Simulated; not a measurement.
input.yaml

```yaml
crystal:
  lattice:
    - [6.2258334409, 1.0e-10, 0.0]
    - [-3.1129167205, 5.3917299195, 0.0]
    - [0.0, 0.0, 1.266899523]
  atoms:
    - { symbol: C, position: [0.0, 0.0, 0.0] }
    - { symbol: C, position: [0.3333333333, 0.6666666667, 0.5] }
    - { symbol: C, position: [0.6666666667, 0.3333333333, 0.5] }
hamiltonian:
  xc: pbe
  pseudopotentials:
    kind: paw
    paw:
      C: "pseudopotentials/C.paw"
basis:
  ecutwfc: 420
  fft_grid_basis: typed
kpoints:
  mp_grid: { grid: [7, 7, 27], shift: [0, 0, 0] }
magnetization:
  spin_polarized: false
scf:
  occupations: { method: fermi_dirac, width: 0.1 }
  lower_state_search: "off"
output:
  stress: true
```

Terminal output

```
Engine: dft, x86_64-unknown-linux-gnu
Pseudopotentials: kind: paw
Pseudopotential: C, paw, valence charge 4, recommended cutoff 420 eV (normal) 
Functional definition: PBE
  parameter kappa = 0.804
  parameter beta = 0.06672455060314922
  exchange = pbe_x(kappa = kappa, mu = beta*pi^2/3)
  correlation = pbe_c(beta = beta)
Crystal: 3 atoms, lattice volume = 42.527 Å³
Basis set: ecut = 420 eV, 833 PW (Γ)
Bands: 10, of which v1, the nominal top of the filled ones, is band 6 counted from 1 (5 counted from 0)
Symmetry: 24 space group operations
Space group: P6/mmm (ITA 191), of the structure as read, at distance tolerance 3.5e-5 Å
k-points: 112 of 1323
Non-local potential: C, projectors of the file, l = 0: 2, l = 1: 2, l = 2: 1
PAW form: soft (Blöchl's): semilocal exchange-correlation on the pseudo side does not see the compensation charge
PAW one-centre angular grid: C, 110 points (default); XC on 64 Gauss nodes
Initial density: superposition of atomic densities (neutral atoms: chi_scale 0, normalization atom), corrected by the library's trained network
Initial wavefunctions: pseudopotential atomic-orbital guess
Functional: x = pbe(κ = 0.804, μ = 0.2195149727645171), c = pbe(β = 0.06672455060314922)
SCF iter   1: F=—  HF=-749.834941 eV  |F-HF|=—  |Δ(HF+E_count)|=         —  Δρ=5.19e-3  dr2=5.91e-3  ethr=1.77e-3  ⟨swp⟩=4.6  Hψ=6830  notcnv=0
SCF iter   2: F=—  HF=-749.838638 eV  |F-HF|=—  |Δ(HF+E_count)|=   3.70e-3  Δρ=5.99e-4  dr2=2.49e-4  ethr=4.93e-5  ⟨swp⟩=2.0  Hψ=2516  notcnv=0  defer=1
SCF iter   3: F=—  HF=-749.838638 eV  |F-HF|=—  |Δ(HF+E_count)|=   3.67e-7  Δρ=2.38e-4  dr2=1.41e-5  ethr=2.08e-6  ⟨swp⟩=2.1  Hψ=1733  notcnv=0  defer=1
SCF iter   4: F=—  HF=-749.838635 eV  |F-HF|=—  |Δ(HF+E_count)|=   2.82e-6  Δρ=1.43e-5  dr2=9.67e-8  ethr=1.17e-7  ⟨swp⟩=2.2  Hψ=1852  notcnv=0  defer=1
iter 5 did not close the SCF: its close was put off for the readings that it lacked (scf_convergence_deferred on its scf_iter line)
SCF iter   5: F=-749.838635 eV  HF=-749.838635 eV  |F-HF|=2.32e-10  |Δ(HF+E_count)|=   1.02e-8  Δρ=6.30e-7  dr2=1.12e-10  ethr=8.06e-10  ⟨swp⟩=2.3  Hψ=1844  notcnv=0  defer=1
SCF iter   6: F=-749.838635 eV  HF=-749.838635 eV  |F-HF|=2.05e-12  |Δ(HF+E_count)|=  2.79e-10  Δρ=6.32e-8  dr2=1.49e-12  ethr=1.00e-12  ⟨swp⟩=1.2  Hψ=3531  notcnv=0
SCF 1 converged in 6 iterations: F = -749.838635 eV  dr2 = 1.49e-12
SCF converged after 6 iterations
Free energy (F): -749.838635 eV
Harris-Foulkes:  -749.838635 eV  (|F-HF|=2.05e-12)
Internal energy: -749.820228 eV  (E = F + TS)
E sigma→0 (E₀):  -749.829432 eV
Entropy (-TS):   -0.018407 eV (-6.136 meV/atom)
Fermi energy:    1.912265 eV
--- Per-component energies (eV) ---
  E_band       = -77.339771
  E_kinetic    = 268.122288
  E_local      = -582.459662  (includes V_loc(G=0)·N_el)
  E_nonlocal   = 84.720645
  E_hartree    = 173.585182
  E_xc         = -140.927794
  E_vxc        = -173.900329  (∫ρ·V_xc dr)
  E_paw        = -298.548195  (= ΣΔE_a)
  E_vpaw       = -20.993106  (= ΣTr[D̂ρ^β])
  E_aug_tail   = 0.000026  (compensation charges beyond the density's cutoff)
  E_ewald      = -254.312717
  E_smearing   = -0.018407  (= −TS)
  E_closure    = 0.000000  (closes the sum)
  Σ components = -749.838635   (vs F -749.838635, Δ=0.00e0)
--- Stress (GPa, compression-positive) ---
        1.248411       0.000000       0.000000
        0.000000       1.248411      -0.000000
        0.000000      -0.000000      17.654164
  P = ⅓ Tr σ = 6.7170 GPa (67.170 kbar)
```

Command:

```sh
dft run input.yaml --threads 1 --pin off --max-ram 3584MiB --backend cpu --events-out ev --progress --plain --runs-dir out
```

On 1 thread of Intel(R) Xeon(R) Platinum 8259CL CPU @ 2.50GHz (Skylake/Cascade Lake) (shared host) this took about 4.7 s of wall time and 4.3 s of CPU time.
